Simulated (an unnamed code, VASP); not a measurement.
**One calculation of Si6Mo, two programs**

File INCAR:

```
ALGO = Fast ; EDIFF = 1E-7
EDIFFG = -0.01 ; ENCUT = 600
GGA = PE ; IBRION = 2
ISIF = 3 ; ISMEAR = 0
LASPH = T ; LCHARG = F
LREAL = F ; LWAVE = F
NELM = 100 ; NSW = 100
PREC = Accurate ; SIGMA = 0.1
```

File KPOINTS:

```
k-points
0
Gamma
  8 8 8
```

POSCAR

```
Si6Mo
1.0
    0.0000000000      4.1797529720      4.1797529720
    4.1797529720      0.0000000000      4.1797529720
    4.1797529720      4.1797529720      0.0000000000
Si Mo
6 1
Direct
    0.7913956810      0.2086043190      0.2086043190
    0.2086043190      0.7913956810      0.7913956810
    0.2086043190      0.7913956810      0.2086043190
    0.7913956810      0.2086043190      0.7913956810
    0.2086043190      0.2086043190      0.7913956810
    0.7913956810      0.7913956810      0.2086043190
    0.5000000000      0.5000000000      0.5000000000
```

Input for the unnamed code:

```yaml
crystal:
  lattice:
    - [0.0, 4.179752972, 4.179752972]
    - [4.179752972, 0.0, 4.179752972]
    - [4.179752972, 4.179752972, 0.0]
  atoms:
    - { symbol: Si, position: [0.791395681, 0.208604319, 0.208604319] }
    - { symbol: Si, position: [0.208604319, 0.791395681, 0.791395681] }
    - { symbol: Si, position: [0.208604319, 0.791395681, 0.208604319] }
    - { symbol: Si, position: [0.791395681, 0.208604319, 0.791395681] }
    - { symbol: Si, position: [0.208604319, 0.208604319, 0.791395681] }
    - { symbol: Si, position: [0.791395681, 0.791395681, 0.208604319] }
    - { symbol: Mo, position: [0.5, 0.5, 0.5] }
basis:
  ecutwfc: 420
kpoints:
  mp_grid: { grid: [8, 8, 8] }
hamiltonian:
  xc: pbe
scf:
  occupations: { method: gaussian, width: 0.1 }
output:
  forces: true
  stress: true
  eigenvalues: true
relax:
  adjacent_minimum: "off"
  f_tol: 0.01
  max_steps: 80
  cell: { stress_tol: 0.05 }
```

Alike in both runs: task relaxation of cell and atoms; functional PBE; k mesh 8 × 8 × 8; occupations gaussian, width 0.1 eV; no spin polarisation.

```csv
,VASP,unnamed code
version,VASP 6.6.1,unnamed code
potentials or method,"VASP PAW PBE potentials, release 64 (Si, Mo_sv)","scalar-relativistic, plane waves, PAW"
plane-wave cutoff (eV),600,420
valence electrons in the cell,38,38
```

```csv
,VASP,unnamed code,unnamed code less VASP
"gap on the k mesh at the Fermi level, each at its own relaxed structure (eV)",none,none,-
relaxed volume (Å³/atom),20.87,20.89,+0.024
relaxed cell length with the largest relative difference (Å),5.912,5.914,+0.0023
```

A gap of «none» marks a metal or a gap that the smearing closes.

Run times:

- unnamed code: 11 s of wall time on 1 thread of an AMD EPYC 9R14 (Zen 4), started by `dft run input.yaml --threads 1 --pin off --max-ram 2048MiB --backend cpu --events-out ev --progress --plain --runs-dir out`.

Each time is that of a single run on a shared host, so it is rough. The unnamed code's time covers its whole relaxation, of 3 steps. The unnamed code was a development build. These times show the scale of the cost.
